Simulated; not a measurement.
## Trial structures of TiMo: starts and ends

These are results of DFT PBE, scalar-relativistic, plane waves, PAW, not measurements. All cells share a 420 eV cutoff and Γ-centred k meshes spaced about 0.3 Å⁻¹ or finer (0.25 for metals, 2π included). No spin polarisation in the final relaxations.

Each guess was relaxed in cell and atoms at zero pressure, within the symmetry of its start. These are static total energies at zero pressure. Coordination counts all near atoms (those within 1.25 times the shortest distance at each site; a plus sign parts nearer from farther groups).

```
guess                            made from  start group  V start (Å³/atom)                 end group  V end (Å³/atom)  coordination at the end  gap on mesh (eV)  E over the lowest end (meV/atom)
    1                            DyRh type        Pm-3m               16.2  Pm-3m (caesium chloride)             15.9           Ti 8+6, Mo 8+6                 0                                47
    2  a cell proposed by chemical analogy         Cmme               15.4                      Cmme             16.4            Ti 14, Mo 8+6                 0                                98
    3  a cell proposed by chemical analogy         Cmme               15.4                      Cmme             16.4            Ti 12, Mo 8+6                 0                                60
    4                          random cell        Fd-3m               16.3                         ?                ?                        ?                 ?                                 ?
    5  a cell proposed by chemical analogy       P4/nmm               15.4                    P4/nmm             16.2            Ti 14, Mo 8+5                 0                                 5
    6                            CdAg type         Cmmm               13.7                      Cmmm             16.0           Ti 8+6, Mo 8+6                 0                                 0
```

Guess 4 as it starts:

```xyz
4
Lattice="0.0000 3.1960 3.1960 3.1960 0.0000 3.1960 3.1960 3.1960 0.0000" Properties=species:S:1:pos:R:3 pbc="T T T"
Ti    0.0000    0.0000    0.0000
Ti    1.5980    1.5980    1.5980
Mo    3.1960    3.1960    3.1960
Mo    4.7940    4.7940    4.7940
```

Question: Predict the end of this guess and its energy over the lowest end.

Answer: It ends in the NaTl (B32) type, space group Fd-3m (No. 227), with a = 6.352 Å, 16.0 Å³/atom and no gap; its coordination is Ti 8+6, Mo 8+6. It lies 13 meV/atom over the lowest end, within the noise of guess 5 and below guess 1. Counting all near atoms, this end and the lowest (guess 6) both have Ti 8+6, Mo 8+6.

```cif
data_structure
_symmetry_space_group_name_H-M 'Fd-3m:1'
_symmetry_Int_Tables_number 227
_cell_length_a 6.3517
_cell_length_b 6.3517
_cell_length_c 6.3517
_cell_angle_alpha 90.000
_cell_angle_beta 90.000
_cell_angle_gamma 90.000
_cell_volume 256.25
loop_
_atom_site_label
_atom_site_type_symbol
_atom_site_symmetry_multiplicity
_atom_site_Wyckoff_symbol
_atom_site_fract_x
_atom_site_fract_y
_atom_site_fract_z
_atom_site_occupancy
Ti1 Ti 8 b 0.00000 0.00000 0.50000 1
Mo1 Mo 8 a 0.50000 0.00000 0.50000 1
```

Energies over the elements count from the elements' standard structures at the same level, with no fitted energy shifts.

Question: Is the lowest end bound against the elements?

Answer: Yes: its formation energy is −0.08 eV/atom. Whether it is stable depends on the other phases of the system, which aren't compared here.

For metals, differences of a few meV/atom aren't resolved. Cells relaxed within their symmetry can be saddle points. A lower structure may well exist outside this small set. Some types were kept out of the candidates beforehand, so the set may lack a known form.

Run times: 12 of the runs behind this (PBE cell relaxation; inputs of 2 to 8 atoms) needed 4.5 s to 5.1 min of wall time each (median 30 s), on one thread of Arm Neoverse V1. Launch command: `dft run input.yaml --threads 1 --pin off --max-ram 2560MiB --backend cpu --events-out ev --progress --plain --runs-dir out`. The hosts were shared with other jobs. The program was a development build.
